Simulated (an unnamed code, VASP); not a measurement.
## MoP: VASP beside the unnamed code

The input INCAR:

```
ALGO = Normal
EDIFF = 1E-6
ENCUT = 520
GGA = PE
ISIF = 2
ISMEAR = -1
LASPH = True
LCHARG = False
LREAL = False
LWAVE = False
NBANDS = 16
NELM = 100
PREC = Accurate
SIGMA = 0.05
```

The input KPOINTS:

```
k-points
0
Gamma
  12 12 12
```

File POSCAR:

```
MoP
1.0
    0.0000000000      2.4591592492      2.4591592492
    2.4591592492      0.0000000000      2.4591592492
    2.4591592492      2.4591592492      0.0000000000
Mo P
1 1
Direct
    0.0000000000      0.0000000000      0.0000000000
    0.5000000000      0.5000000000      0.5000000000
```

Input for the unnamed code:

```yaml
crystal:
  lattice:
    - [0.0, 2.4591592492, 2.4591592492]
    - [2.4591592492, 0.0, 2.4591592492]
    - [2.4591592492, 2.4591592492, 0.0]
  atoms:
    - { symbol: Mo, position: [0.0, 0.0, 0.0] }
    - { symbol: P, position: [0.5, 0.5, 0.5] }
kpoints:
  mp_grid: { grid: [12, 12, 12] }
scf:
  occupations: { method: fermi_dirac, width: 0.05 }
hamiltonian:
  xc: pbe
  pseudopotentials: { kind: all_electron, lapw: { basis_error: 0.00025 } }
output:
  forces: true
  stress: true
  eigenvalues: true
```

Change from the starting cell: volume scaled by 0.98.

Alike in both runs: task single point; functional PBE; k mesh 12 × 12 × 12; occupations fermi-dirac, width 0.05 eV; no spin polarisation.

```csv
,VASP,unnamed code
version,VASP 6.6.1,unnamed code
potentials or method,"VASP PAW PBE potentials, release 64 (Mo_sv, P)","all-electron LAPW, scalar-relativistic"
plane-wave cutoff (eV),520,see its input
```

```csv
,VASP,unnamed code,unnamed code less VASP
pressure (GPa),4.1,4.0,-0.08
```

The unnamed code ran all-electron here, so the differences hold the error of VASP's frozen core and of both bases.

How long it took:

- unnamed code: 14 s of wall time on 1 thread (processor not recorded), started by `dft run input.yaml --threads 1 --pin off --max-ram 2048MiB --backend cpu --events-out ev --progress --plain --runs-dir out`.

Each time is that of a single run on a host shared with other jobs, which can slow it. A time includes anything else that the run computed. The unnamed code was a development build.
